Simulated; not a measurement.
# NbN: levels of theory, part 3 of 4

The task, for NbN: compare levels of theory.

DFT PBE, scalar-relativistic, plane waves, PAW, and further levels as typed in the inputs. The steps go on from the part before.

## (4) Relaxing cell and atoms: PBEsol

input.yaml: that of step 3 with these lines changed.

```diff
@@ -15,3 +15,3 @@
 hamiltonian:
-  xc: lda
+  xc: pbesol
 kpoints:
```

Command:

```console
dft run input.yaml --threads 2 --pin off --max-ram 14336MiB --backend cpu --events-out ev --progress --plain --runs-dir out
```

Standard output:

```text
Warning: RAYON_NUM_THREADS=2 ignored (pool sized by the plan → 2); use --threads N
Engine: dft, x86_64-unknown-linux-gnu
Pseudopotentials: kind: paw
Pseudopotential: Nb, paw, valence charge 13, recommended cutoff 420 eV (normal), Nb.paw
Pseudopotential: N, paw, valence charge 5, recommended cutoff 420 eV (normal), N.paw
Functional definition: PBEsol
  exchange = pbesol_x
  correlation = pbesol_c
Crystal: 2 atoms, lattice volume = 21.296 Å³
Basis set: ecut = 420 eV, 411 PW (Γ), exchange–correlation on 48×48×48 points (8 copies of the dense FFT grid, shifted against one another)
Bands: 13, of which v1, the nominal top of the filled ones, is band 9 counted from 1 (8 counted from 0)
Symmetry: 48 space group operations
Space group: Fm-3m (ITA 225), of the structure as read, at distance tolerance 2.8e-5 Å
k-points: 145 of 4096
Non-local potential: Nb, projectors of the file, l = 0: 3, l = 1: 2, l = 2: 2, l = 3: 1
Non-local potential: N, projectors of the file, l = 0: 2, l = 1: 2, l = 2: 1
PAW form: soft (Blöchl's): semilocal exchange-correlation on the pseudo side does not see the compensation charge
PAW frozen core: Nb, regenerated for the run's functional, and the local potential with it (the file was generated under x = pbe(κ = 0.804, μ = 0.2195149727645171), c = pbe(β = 0.06672455060314922))
PAW frozen core: N, regenerated for the run's functional, and the local potential with it (the file was generated under x = pbe(κ = 0.804, μ = 0.2195149727645171), c = pbe(β = 0.06672455060314922))
PAW one-centre angular grid: Nb, 590 points (default); XC on 64 Gauss nodes
PAW one-centre angular grid: N, 110 points (default); XC on 64 Gauss nodes
Initial density: superposition of atomic densities (neutral atoms: chi_scale 0, normalization atom), corrected by the library's trained network
Initial wavefunctions: pseudopotential atomic-orbital guess
Functional: x = pbesol(κ = 0.804, μ = 0.12345679012345678), c = pbesol(β = 0.046)
SCF iter   1: F=—  HF=-4876.253600 eV  |F-HF|=—  |Δ(HF+E_count)|=         —  Δρ=1.16e-2  dr2=2.77e-2  ethr=1.77e-3  ⟨swp⟩=5.1  Hψ=21881  notcnv=0  defer=15
automatic band count: the SCF goes on with 17 bands, as 13 were too few: the levels above may hold too much charge
preconditioner: auto → none  [metal: Δε(μ)=0.015 eV  Ē_g=14.897 eV  σ=0.100 eV  W_gap=0.09  n_scr=8 (ndim 8)  ℏωp=25.4 eV  f_vac=0.000  D(μ)=1.29/eV (n_scr^D=14)  sad-step TF]
SCF iter   2: F=—  HF=-4876.249403 eV  |F-HF|=—  |Δ(HF+E_count)|=   4.20e-3  Δρ=7.46e-3  dr2=1.25e-2  ethr=1.54e-4  ⟨swp⟩=1.0  Hψ=3625  notcnv=0  defer=16
SCF iter   3: F=—  HF=-4876.246432 eV  |F-HF|=—  |Δ(HF+E_count)|=   2.97e-3  Δρ=7.91e-4  dr2=7.60e-5  ethr=6.96e-5  ⟨swp⟩=2.1  Hψ=2537  notcnv=0  defer=17
SCF iter   4: F=—  HF=-4876.246406 eV  |F-HF|=—  |Δ(HF+E_count)|=   2.61e-5  Δρ=1.28e-4  dr2=2.92e-6  ethr=4.22e-7  ⟨swp⟩=2.1  Hψ=3343  notcnv=0  defer=17
iter 5 did not close the SCF: its close was put off for the readings that it lacked (scf_convergence_deferred on its scf_iter line)
SCF iter   5: F=-4876.246405 eV  HF=-4876.246405 eV  |F-HF|=2.09e-8  |Δ(HF+E_count)|=   3.62e-7  Δρ=1.44e-5  dr2=2.92e-8  ethr=1.62e-8  ⟨swp⟩=2.0  Hψ=2391  notcnv=0  defer=17
SCF iter   6: F=-4876.246405 eV  HF=-4876.246405 eV  |F-HF|=7.46e-11  |Δ(HF+E_count)|=   7.36e-9  Δρ=1.24e-6  dr2=6.58e-11  ethr=1.62e-10  ⟨swp⟩=5.1  Hψ=10384  notcnv=0
SCF 1 converged in 6 iterations: F = -4876.246405 eV  dr2 = 6.58e-11
relax step   1: F+E_penalty+E_count = -4876.24640533 eV  Δ(F+E_penalty+E_count) = +0.000e0 eV  max|allowed force component| = 3.234e-29 eV/Å  Δτ_max = 0.0000 Å  P = -4.343 GPa  Ω = 21.296 Å³  (6 SCF iters, dr2 threshold 1.00e-7 eV, accepted)
Crystal: 2 atoms, lattice volume = 20.917 Å³
Bands: 17, of which v1, the nominal top of the filled ones, is band 9 counted from 1 (8 counted from 0)
Initial density: handed on by an earlier stage of this run
Initial wavefunctions: those handed on with the density
iter 1 solved again at ethr=1.98e-5 eV; its pass at ethr=3.10e-3 eV (dr2=3.57e-3 eV) is discarded
SCF iter   1: F=—  HF=-4876.251591 eV  |F-HF|=—  |Δ(HF+E_count)|=         —  Δρ=3.95e-3  dr2=3.45e-3  ethr=1.98e-5  ⟨swp⟩=1.0  Hψ=13065  notcnv=0
preconditioner: auto → none  [metal: Δε(μ)=0.016 eV  Ē_g=15.163 eV  σ=0.100 eV  W_gap=0.09  n_scr=8 (ndim 8)  ℏωp=25.7 eV  f_vac=0.000  D(μ)=1.22/eV (n_scr^D=14)]
SCF iter   2: F=—  HF=-4876.250951 eV  |F-HF|=—  |Δ(HF+E_count)|=   6.40e-4  Δρ=1.67e-3  dr2=7.04e-4  ethr=1.92e-5  ⟨swp⟩=1.0  Hψ=2465  notcnv=0
SCF iter   3: F=—  HF=-4876.250798 eV  |F-HF|=—  |Δ(HF+E_count)|=   1.53e-4  Δρ=1.87e-4  dr2=4.62e-6  ethr=3.91e-6  ⟨swp⟩=1.1  Hψ=2537  notcnv=0
SCF iter   4: F=—  HF=-4876.250797 eV  |F-HF|=—  |Δ(HF+E_count)|=   5.08e-7  Δρ=3.07e-5  dr2=1.18e-7  ethr=2.56e-8  ⟨swp⟩=2.4  Hψ=3271  notcnv=0
iter 5 did not close the SCF: its close was put off for the readings that it lacked (scf_convergence_deferred on its scf_iter line)
SCF iter   5: F=-4876.250797 eV  HF=-4876.250797 eV  |F-HF|=3.86e-10  |Δ(HF+E_count)|=   3.52e-9  Δρ=3.08e-6  dr2=3.63e-10  ethr=6.58e-10  ⟨swp⟩=2.6  Hψ=3784  notcnv=0
SCF iter   6: F=-4876.250797 eV  HF=-4876.250797 eV  |F-HF|=2.73e-12  |Δ(HF+E_count)|=  4.19e-10  Δρ=1.86e-7  dr2=3.37e-12  ethr=2.02e-12  ⟨swp⟩=1.0  Hψ=6582  notcnv=0
SCF 2 converged in 6 iterations: F = -4876.250797 eV  dr2 = 3.37e-12
relax step   2: F+E_penalty+E_count = -4876.25079716 eV  Δ(F+E_penalty+E_count) = -4.392e-3 eV  max|allowed force component| = 4.667e-30 eV/Å  Δτ_max = 0.0000 Å  P = +1.601 GPa  Ω = 20.917 Å³  energy of the carried Pulay correction = +1.037e-3 eV  (6 SCF iters, dr2 threshold 2.00e-7 eV, accepted)
Crystal: 2 atoms, lattice volume = 21.018 Å³
iter 1 solved again at ethr=1.49e-6 eV; its pass at ethr=3.10e-3 eV (dr2=2.67e-4 eV) is discarded
SCF iter   1: F=—  HF=-4876.251069 eV  |F-HF|=—  |Δ(HF+E_count)|=         —  Δρ=1.08e-3  dr2=2.58e-4  ethr=1.49e-6  ⟨swp⟩=1.1  Hψ=11896  notcnv=0
preconditioner: auto → none  [metal: Δε(μ)=0.011 eV  Ē_g=15.087 eV  σ=0.100 eV  W_gap=0.06  n_scr=8 (ndim 8)  ℏωp=25.6 eV  f_vac=0.000  D(μ)=1.24/eV (n_scr^D=14)]
SCF iter   2: F=—  HF=-4876.251022 eV  |F-HF|=—  |Δ(HF+E_count)|=   4.72e-5  Δρ=4.58e-4  dr2=5.31e-5  ethr=1.43e-6  ⟨swp⟩=1.0  Hψ=2465  notcnv=0
SCF iter   3: F=—  HF=-4876.251010 eV  |F-HF|=—  |Δ(HF+E_count)|=   1.20e-5  Δρ=5.12e-5  dr2=3.59e-7  ethr=2.95e-7  ⟨swp⟩=1.1  Hψ=2525  notcnv=0
iter 4 did not close the SCF: its close was put off for the readings that it lacked (scf_convergence_deferred on its scf_iter line)
SCF iter   4: F=-4876.251010 eV  HF=-4876.251010 eV  |F-HF|=3.38e-9  |Δ(HF+E_count)|=   1.92e-8  Δρ=8.37e-6  dr2=8.89e-9  ethr=2.00e-9  ⟨swp⟩=2.4  Hψ=3188  notcnv=0
iter 5 did not close the SCF: its close was put off for the readings that it lacked (scf_convergence_deferred on its scf_iter line)
SCF iter   5: F=-4876.251010 eV  HF=-4876.251010 eV  |F-HF|=2.82e-11  |Δ(HF+E_count)|=  2.95e-10  Δρ=8.28e-7  dr2=2.62e-11  ethr=4.94e-11  ⟨swp⟩=2.6  Hψ=3797  notcnv=0
SCF iter   6: F=-4876.251010 eV  HF=-4876.251010 eV  |F-HF|=0.00e0  |Δ(HF+E_count)|=  3.00e-11  Δρ=5.23e-8  dr2=2.65e-13  ethr=1.00e-12  ⟨swp⟩=1.0  Hψ=5526  notcnv=0
SCF 3 converged in 6 iterations: F = -4876.251010 eV  dr2 = 2.65e-13
relax step   3: F+E_penalty+E_count = -4876.25100994 eV  Δ(F+E_penalty+E_count) = -2.128e-4 eV  max|allowed force component| = 7.034e-30 eV/Å  Δτ_max = 0.0000 Å  P = -0.035 GPa  Ω = 21.018 Å³  energy of the carried Pulay correction = +7.596e-4 eV  (6 SCF iters, dr2 threshold 2.00e-7 eV, accepted)
Crystal: 2 atoms, lattice volume = 21.016 Å³
iter 1 solved again at ethr=6.68e-10 eV; its pass at ethr=3.10e-3 eV (dr2=1.20e-7 eV) is discarded
SCF iter   1: F=—  HF=-4876.251017 eV  |F-HF|=—  |Δ(HF+E_count)|=         —  Δρ=2.29e-5  dr2=1.16e-7  ethr=6.68e-10  ⟨swp⟩=1.0  Hψ=11869  notcnv=0
preconditioner: auto → none  [metal: Δε(μ)=0.010 eV  Ē_g=15.093 eV  σ=0.100 eV  W_gap=0.06  n_scr=8 (ndim 8)  ℏωp=25.6 eV  f_vac=0.000  D(μ)=1.24/eV (n_scr^D=14)]
SCF iter   2: F=—  HF=-4876.251016 eV  |F-HF|=—  |Δ(HF+E_count)|=   9.19e-7  Δρ=9.69e-6  dr2=2.38e-8  ethr=6.45e-10  ⟨swp⟩=1.0  Hψ=2465  notcnv=0
iter 3 did not close the SCF: its close was put off for the readings that it lacked (scf_convergence_deferred on its scf_iter line)
SCF iter   3: F=-4876.251016 eV  HF=-4876.251016 eV  |F-HF|=7.73e-11  |Δ(HF+E_count)|=   5.11e-9  Δρ=1.08e-6  dr2=1.61e-10  ethr=1.32e-10  ⟨swp⟩=1.1  Hψ=2525  notcnv=0
iter 4 did not close the SCF: its close was put off for the readings that it lacked (scf_convergence_deferred on its scf_iter line)
SCF iter   4: F=-4876.251016 eV  HF=-4876.251016 eV  |F-HF|=1.82e-12  |Δ(HF+E_count)|=  6.37e-12  Δρ=1.77e-7  dr2=3.95e-12  ethr=1.00e-12  ⟨swp⟩=2.3  Hψ=3028  notcnv=0
iter 5 did not close the SCF: its close was put off for the readings that it lacked (scf_convergence_deferred on its scf_iter line)
SCF iter   5: F=-4876.251016 eV  HF=-4876.251016 eV  |F-HF|=1.82e-12  |Δ(HF+E_count)|=    0.00e0  Δρ=1.77e-8  dr2=1.26e-14  ethr=1.00e-12  ⟨swp⟩=1.0  Hψ=2465  notcnv=0
iter 6 did not close the SCF: its close was put off for the readings that it lacked (scf_convergence_deferred on its scf_iter line)
SCF iter   6: F=-4876.251016 eV  HF=-4876.251016 eV  |F-HF|=1.82e-12  |Δ(HF+E_count)|=    0.00e0  Δρ=3.80e-9  dr2=2.10e-15  ethr=1.00e-12  ⟨swp⟩=1.0  Hψ=2465  notcnv=0
SCF iter   7: F=-4876.251016 eV  HF=-4876.251016 eV  |F-HF|=9.09e-13  |Δ(HF+E_count)|=    0.00e0  Δρ=3.34e-10  dr2=1.64e-17  ethr=1.00e-12  ⟨swp⟩=1.0  Hψ=5510  notcnv=0
SCF 4 converged in 7 iterations: F = -4876.251016 eV  dr2 = 1.64e-17
relax step   4: F+E_penalty+E_count = -4876.25101608 eV  Δ(F+E_penalty+E_count) = -6.139e-6 eV  max|allowed force component| = 2.130e-29 eV/Å  Δτ_max = 0.0000 Å  P = -0.000 GPa  Ω = 21.016 Å³  energy of the carried Pulay correction = +7.655e-4 eV  (7 SCF iters, accepted)
Initial wavefunctions: pseudopotential atomic-orbital guess (no wavefunctions were taken with the density)
iter 1 solved again at ethr=4.64e-8 eV; its pass at ethr=3.10e-3 eV (dr2=8.36e-6 eV) is discarded
SCF iter   1: F=—  HF=-4876.250342 eV  |F-HF|=—  |Δ(HF+E_count)|=         —  Δρ=6.63e-5  dr2=1.55e-7  ethr=4.64e-8  ⟨swp⟩=3.0  Hψ=17943  notcnv=0
preconditioner: auto → none  [metal: Δε(μ)=0.011 eV  Ē_g=15.093 eV  σ=0.100 eV  W_gap=0.06  n_scr=8 (ndim 8)  ℏωp=25.6 eV  f_vac=0.000  D(μ)=1.24/eV (n_scr^D=14)]
SCF iter   2: F=—  HF=-4876.250341 eV  |F-HF|=—  |Δ(HF+E_count)|=   6.05e-7  Δρ=3.10e-5  dr2=2.56e-8  ethr=8.62e-10  ⟨swp⟩=2.3  Hψ=3168  notcnv=0
SCF iter   3: F=—  HF=-4876.250341 eV  |F-HF|=—  |Δ(HF+E_count)|=   3.63e-8  Δρ=3.00e-6  dr2=2.96e-10  ethr=1.42e-10  ⟨swp⟩=2.0  Hψ=3096  notcnv=0
SCF iter   4: F=—  HF=-4876.250341 eV  |F-HF|=—  |Δ(HF+E_count)|=  4.71e-10  Δρ=2.75e-7  dr2=1.02e-11  ethr=1.64e-12  ⟨swp⟩=2.7  Hψ=3752  notcnv=0
iter 5 did not close the SCF: its close was put off for the readings that it lacked (scf_convergence_deferred on its scf_iter line)
SCF iter   5: F=-4876.250341 eV  HF=-4876.250341 eV  |F-HF|=9.09e-13  |Δ(HF+E_count)|=  4.55e-12  Δρ=4.58e-8  dr2=2.08e-13  ethr=1.00e-12  ⟨swp⟩=1.0  Hψ=2465  notcnv=0
iter 6 did not close the SCF: its close was put off for the readings that it lacked (scf_convergence_deferred on its scf_iter line)
SCF iter   6: F=-4876.250341 eV  HF=-4876.250341 eV  |F-HF|=0.00e0  |Δ(HF+E_count)|=  9.09e-13  Δρ=5.79e-9  dr2=5.94e-15  ethr=1.00e-12  ⟨swp⟩=1.0  Hψ=2465  notcnv=0
iter 7 did not close the SCF: its close was put off for the readings that it lacked (scf_convergence_deferred on its scf_iter line)
SCF iter   7: F=-4876.250341 eV  HF=-4876.250341 eV  |F-HF|=9.09e-13  |Δ(HF+E_count)|=    0.00e0  Δρ=9.24e-10  dr2=1.15e-16  ethr=1.00e-12  ⟨swp⟩=1.0  Hψ=2465  notcnv=0
iter 8 did not close the SCF: its close was put off for the readings that it lacked (scf_convergence_deferred on its scf_iter line)
SCF iter   8: F=-4876.250341 eV  HF=-4876.250341 eV  |F-HF|=0.00e0  |Δ(HF+E_count)|=  9.09e-13  Δρ=9.56e-11  dr2=1.95e-18  ethr=1.00e-12  ⟨swp⟩=1.0  Hψ=2465  notcnv=0
SCF iter   9: F=-4876.250341 eV  HF=-4876.250341 eV  |F-HF|=1.82e-12  |Δ(HF+E_count)|=  2.73e-12  Δρ=1.07e-11  dr2=1.24e-20  ethr=1.00e-12  ⟨swp⟩=1.0  Hψ=5510  notcnv=0
SCF 5 converged in 9 iterations: F = -4876.250341 eV  dr2 = 1.24e-20
relax step   5: F+E_penalty+E_count = -4876.25034140 eV  Δ(F+E_penalty+E_count) = +6.747e-4 eV  max|allowed force component| = 2.524e-29 eV/Å  Δτ_max = 0.0000 Å  P = -0.054 GPa  Ω = 21.016 Å³  stress off target by 5.44e-2 GPa  SCF on the basis re-selected at this cell (its energy is not comparable with the rows above)  (9 SCF iters)
basis re-selected at this cell: Δ(F+E_penalty+E_count) = +6.747e-4 eV, ΔP = -0.054 GPa vs the last step (what re-selecting the basis moved, of the pressure what is left beyond the Pulay correction that the steps carried, after the strain that the cell walked since its last selection, with what the two solves' SCF thresholds leave and, on support functions, any second-order correction that the steps lacked; it is no measure of the basis error at this ecutwfc). This SCF's stress stands 5.44e-2 GPa from its target on what of the cell is left free (relax.cell.stress_tol is 2.00e-2 GPa) and its largest allowed force component is 2.52e-29 eV/Å (relax.f_tol is 5.00e-3 eV/Å): not within both, so this SCF does not close the relaxation
Crystal: 2 atoms, lattice volume = 21.012 Å³
iter 1 solved again at ethr=1.67e-9 eV; its pass at ethr=3.10e-3 eV (dr2=3.00e-7 eV) is discarded
SCF iter   1: F=—  HF=-4876.250352 eV  |F-HF|=—  |Δ(HF+E_count)|=         —  Δρ=3.61e-5  dr2=2.89e-7  ethr=1.67e-9  ⟨swp⟩=1.0  Hψ=11858  notcnv=0
preconditioner: auto → none  [metal: Δε(μ)=0.010 eV  Ē_g=15.095 eV  σ=0.100 eV  W_gap=0.06  n_scr=8 (ndim 8)  ℏωp=25.6 eV  f_vac=0.000  D(μ)=1.24/eV (n_scr^D=14)]
SCF iter   2: F=—  HF=-4876.250351 eV  |F-HF|=—  |Δ(HF+E_count)|=   9.46e-7  Δρ=1.53e-5  dr2=5.93e-8  ethr=1.61e-9  ⟨swp⟩=1.0  Hψ=2465  notcnv=0
iter 3 did not close the SCF: its close was put off for the readings that it lacked (scf_convergence_deferred on its scf_iter line)
SCF iter   3: F=-4876.250351 eV  HF=-4876.250351 eV  |F-HF|=1.92e-10  |Δ(HF+E_count)|=   1.28e-8  Δρ=1.71e-6  dr2=4.03e-10  ethr=3.30e-10  ⟨swp⟩=1.1  Hψ=2525  notcnv=0
iter 4 did not close the SCF: its close was put off for the readings that it lacked (scf_convergence_deferred on its scf_iter line)
SCF iter   4: F=-4876.250351 eV  HF=-4876.250351 eV  |F-HF|=3.64e-12  |Δ(HF+E_count)|=  1.64e-11  Δρ=2.78e-7  dr2=9.77e-12  ethr=2.24e-12  ⟨swp⟩=2.3  Hψ=3190  notcnv=0
iter 5 did not close the SCF: its close was put off for the readings that it lacked (scf_convergence_deferred on its scf_iter line)
SCF iter   5: F=-4876.250351 eV  HF=-4876.250351 eV  |F-HF|=0.00e0  |Δ(HF+E_count)|=  9.09e-13  Δρ=2.70e-8  dr2=2.81e-14  ethr=1.00e-12  ⟨swp⟩=1.0  Hψ=2465  notcnv=0
iter 6 did not close the SCF: its close was put off for the readings that it lacked (scf_convergence_deferred on its scf_iter line)
SCF iter   6: F=-4876.250351 eV  HF=-4876.250351 eV  |F-HF|=9.09e-13  |Δ(HF+E_count)|=  9.09e-13  Δρ=4.71e-9  dr2=3.34e-15  ethr=1.00e-12  ⟨swp⟩=1.0  Hψ=2465  notcnv=0
SCF iter   7: F=-4876.250351 eV  HF=-4876.250351 eV  |F-HF|=1.82e-12  |Δ(HF+E_count)|=    0.00e0  Δρ=5.01e-10  dr2=4.18e-17  ethr=1.00e-12  ⟨swp⟩=1.0  Hψ=5510  notcnv=0
SCF 6 converged in 7 iterations: F = -4876.250351 eV  dr2 = 4.18e-17
relax step   6: F+E_penalty+E_count = -4876.25035122 eV  Δ(F+E_penalty+E_count) = -9.821e-6 eV  max|allowed force component| = 4.010e-30 eV/Å  Δτ_max = 0.0000 Å  P = -0.000 GPa  Ω = 21.012 Å³  energy of the carried Pulay correction = +9.242e-6 eV  (7 SCF iters, accepted)
iter 1 solved again at ethr=5.23e-8 eV; its pass at ethr=3.10e-3 eV (dr2=9.41e-6 eV) is discarded
SCF iter   1: F=—  HF=-4876.250318 eV  |F-HF|=—  |Δ(HF+E_count)|=         —  Δρ=3.53e-6  dr2=5.97e-10  ethr=5.23e-8  ⟨swp⟩=3.0  Hψ=17922  notcnv=0
eigensolver tolerance schedule: the retry pair's looser diagonalisation over-reported the residual by 15753.59 of it (diagonalisation noise at 0.36 of the residual, at the tolerance the schedule requests for it); recorded, not acted on — ethr = c·dr2/N_el stays at c = 1.0e-1
SCF iter   2: F=—  HF=-4876.250316 eV  |F-HF|=—  |Δ(HF+E_count)|=   1.15e-6  Δρ=1.49e-6  dr2=5.64e-11  ethr=3.32e-12  ⟨swp⟩=3.0  Hψ=4449  notcnv=0
SCF iter   3: F=—  HF=-4876.250316 eV  |F-HF|=—  |Δ(HF+E_count)|=  8.55e-11  Δρ=4.03e-7  dr2=4.03e-12  ethr=1.00e-12  ⟨swp⟩=1.0  Hψ=2465  notcnv=0
iter 4 did not close the SCF: its close was put off for the readings that it lacked (scf_convergence_deferred on its scf_iter line)
SCF iter   4: F=-4876.250316 eV  HF=-4876.250316 eV  |F-HF|=9.09e-13  |Δ(HF+E_count)|=  9.09e-12  Δρ=2.87e-8  dr2=7.71e-14  ethr=1.00e-12  ⟨swp⟩=1.0  Hψ=2465  notcnv=0
iter 5 did not close the SCF: its close was put off for the readings that it lacked (scf_convergence_deferred on its scf_iter line)
SCF iter   5: F=-4876.250316 eV  HF=-4876.250316 eV  |F-HF|=2.73e-12  |Δ(HF+E_count)|=  2.73e-12  Δρ=7.48e-9  dr2=6.47e-15  ethr=1.00e-12  ⟨swp⟩=1.0  Hψ=2465  notcnv=0
iter 6 did not close the SCF: its close was put off for the readings that it lacked (scf_convergence_deferred on its scf_iter line)
SCF iter   6: F=-4876.250316 eV  HF=-4876.250316 eV  |F-HF|=0.00e0  |Δ(HF+E_count)|=  1.82e-12  Δρ=1.79e-9  dr2=7.19e-16  ethr=1.00e-12  ⟨swp⟩=1.0  Hψ=2465  notcnv=0
iter 7 did not close the SCF: its close was put off for the readings that it lacked (scf_convergence_deferred on its scf_iter line)
SCF iter   7: F=-4876.250316 eV  HF=-4876.250316 eV  |F-HF|=0.00e0  |Δ(HF+E_count)|=    0.00e0  Δρ=2.83e-10  dr2=1.28e-17  ethr=1.00e-12  ⟨swp⟩=1.0  Hψ=2465  notcnv=0
SCF iter   8: F=-4876.250316 eV  HF=-4876.250316 eV  |F-HF|=1.82e-12  |Δ(HF+E_count)|=  1.82e-12  Δρ=1.03e-10  dr2=2.36e-18  ethr=1.00e-12  ⟨swp⟩=1.4  Hψ=5618  notcnv=0
SCF 7 converged in 8 iterations: F = -4876.250316 eV  dr2 = 2.36e-18
relax step   7: F+E_penalty+E_count = -4876.25031649 eV  Δ(F+E_penalty+E_count) = +3.473e-5 eV  max|allowed force component| = 4.109e-30 eV/Å  Δτ_max = 0.0000 Å  P = -0.001 GPa  Ω = 21.012 Å³  stress off target by 1.02e-3 GPa  SCF on the basis re-selected at this cell (its energy is not comparable with the rows above)  (8 SCF iters)
basis re-selected at this cell: Δ(F+E_penalty+E_count) = +3.473e-5 eV, ΔP = -0.001 GPa vs the last step (what re-selecting the basis moved, of the pressure what is left beyond the Pulay correction that the steps carried, after the strain that the cell walked since its last selection, with what the two solves' SCF thresholds leave and, on support functions, any second-order correction that the steps lacked; it is no measure of the basis error at this ecutwfc). This SCF's stress stands 1.02e-3 GPa from its target on what of the cell is left free (relax.cell.stress_tol is 2.00e-2 GPa) and its largest allowed force component is 4.11e-30 eV/Å (relax.f_tol is 5.00e-3 eV/Å): within both
SCF converged after 8 iterations
Free energy (F): -4876.250316 eV
Harris-Foulkes:  -4876.250316 eV  (|F-HF|=1.82e-12)
Internal energy: -4876.244128 eV  (E = F + TS)
E sigma→0 (E₀):  -4876.247222 eV
Entropy (-TS):   -0.006189 eV (-3.094 meV/atom)
Fermi energy:    20.673796 eV
--- Per-component energies (eV) ---
  E_band       = -8.250805
  E_kinetic    = 528.806842
  E_local      = -716.506019  (includes V_loc(G=0)·N_el)
  E_nonlocal   = 165.566639
  E_hartree    = 215.955074
  E_xc         = -235.790513
  E_vxc        = -290.949555  (∫ρ·V_xc dr)
  E_paw        = -3139.670779  (= ΣΔE_a)
  E_vpaw       = -127.078955  (= ΣTr[D̂ρ^β])
  E_aug_tail   = 0.000096  (compensation charges beyond the density's cutoff)
  E_ewald      = -1694.822275
  E_core_change = 0.216808  (= ΣΔE_core)
  E_smearing   = -0.006189  (= −TS)
  E_closure    = 0.000000  (closes the sum)
  Σ components = -4876.250316   (vs F -4876.250316, Δ=0.00e0)
--- Forces (eV/Å), atoms counted from 1 ---
  atom   1  Nb    -0.00000000    -0.00000000     0.00000000
  atom   2  N      0.00000000    -0.00000000     0.00000000
  max |Σ_I F_I| component: 7.56e-30 eV/Å
--- Stress (GPa, compression-positive) ---
       -0.001024      -0.000000      -0.000000
       -0.000000      -0.001024       0.000000
       -0.000000      -0.000000      -0.001024
  P = ⅓ Tr σ = -0.0010 GPa (-0.010 kbar)
--- Band table (eV; the first three rows and the last of 145) ---
  k-point 0: bands = ["-35.5907", "-11.2737", "-11.2737", "-11.2737", "3.0446", "17.3162", "17.3162", "17.3162", "18.6174", "18.6174", "18.6174", "20.5036", "20.5036", "23.9555", "29.9476", "43.5066", "43.5066"]
  k-point 1: bands = ["-35.5853", "-11.3199", "-11.2774", "-11.2774", "3.1334", "16.8280", "16.9389", "16.9389", "18.7707", "18.7707", "18.8866", "20.9206", "20.9206", "24.1912", "30.2120", "42.5598", "43.0043"]
  k-point 2: bands = ["-35.5698", "-11.4493", "-11.2879", "-11.2879", "3.3882", "15.8784", "16.2043", "16.2043", "19.1047", "19.1047", "19.2855", "21.8888", "21.8888", "24.8060", "30.9368", "40.8809", "41.6754"]
  k-point 144: bands = ["-35.3993", "-11.9140", "-11.9140", "-11.6733", "4.4178", "13.9104", "14.6054", "14.6054", "20.5630", "20.5630", "23.5584", "24.2157", "25.3068", "32.4871", "32.5771", "32.5771", "36.7602"]
--- Relaxed structure (5 steps of the walk, 5 accepted, 2 SCFs on fresh bases) ---
  F+E_penalty+E_count = -4876.25031649 eV   max|allowed force component| = 4.109e-30 eV/Å   (the final SCF, on the basis selected at the relaxed cell)
  cell:  # Å, volume = 21.0122 Å³
    - [-8.152594676712892e-34, 2.1901831993281773, 2.1901831993281773]
    - [2.1901831993281773, 4.705257035706968e-34, 2.1901831993281773]
    - [2.1901831993281773, 2.1901831993281773, 4.705257611627021e-34]
  atoms:
    - { symbol: Nb, position: [2.9180756733140767e-34, -3.793498375308292e-34, -8.754227019943019e-35] }
    - { symbol: N, position: [0.5, 0.5, 0.5] }
```

It took 12 s on 2 threads of Intel Xeon Platinum 8259CL at 2.50GHz (Skylake/Cascade Lake), shared host; peak memory 0.42 GiB.

The steps of the relaxation:

| step | energy from step 1 (eV/cell) | largest force component (eV/Å) | pressure (GPa) | volume (Å³) |
| --- | --- | --- | --- | --- |
| 1 | 0.0000 | 0.0000 | -4.34 | 21.30 |
| 2 | -0.0044 | 0.0000 | 1.60 | 20.92 |
| 3 | -0.0046 | 0.0000 | -0.03 | 21.02 |
| 4 | -0.0046 | 0.0000 | 0.00 | 21.02 |
| 5 | -0.0039 | 0.0000 | -0.05 | 21.02 |
| 6 | -0.0039 | 0.0000 | 0.00 | 21.01 |
| 7 | -0.0039 | 0.0000 | 0.00 | 21.01 |

Step 1 is the start. Steps 5, 7 each repeat the geometry before them on a plane-wave basis chosen anew, so the energy can jump there without any move.

Lengths and angles in the start's conventional setting:

|  | before | after | change |
| --- | --- | --- | --- |
| a (Å) | 4.400 | 4.380 | -0.4 % |
| b (Å) | 4.400 | 4.380 | -0.4 % |
| c (Å) | 4.400 | 4.380 | -0.4 % |
| volume (Å³/atom) | 10.65 | 10.51 | -1.3 % |
| shortest distance (Å) | 2.200 | 2.190 | -0.4 % |
| space group (0.01 Å) | Fm-3m | Fm-3m | same |

Forces and stress were held to the start's 48 operations: a distortion of lower symmetry was not tested.

(Part 3 of 4 ends here.)
